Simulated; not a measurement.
Al3InSb4 as one 8-atom ordering on the zincblende lattice, 8 atoms and 82 valence electrons in a cell of about 247 Å³, was run 7 times, each time on 4 threads of Intel(R) Xeon(R) 6975P-C (Granite Rapids) (shared host).

```tsv
run	k mesh	irreducible k	cutoff (eV)	plane waves	bands	SCF iterations	wall time	peak host memory (GiB)
relaxation, PBE	6×6×6	32	420	4957	50	41	23 s	0.83
relaxation, r2SCAN	6×6×6	32	500	6125	50	36	45 s	1.4
bands, PBE	6×6×6	32	420	4867	47	8	7.8 s	0.93
single point, r2SCAN	6×6×6	32	500	6125	47	8	9.7 s	1.3
single point, HSE06	4×4×4	13	420	4867	47	19	3.1 min	5.5
single point, PBE+SOC	6×6×6	32	420	4867	94	9	41 s	2.9
single point, PBE0	4×4×4	13	420	4867	47	21	2.9 min	5.6
```

The slowest run (single point, HSE06) took about 24 times as long as the quickest (bands, PBE).

Only the levels marked +SOC include spin-orbit coupling.
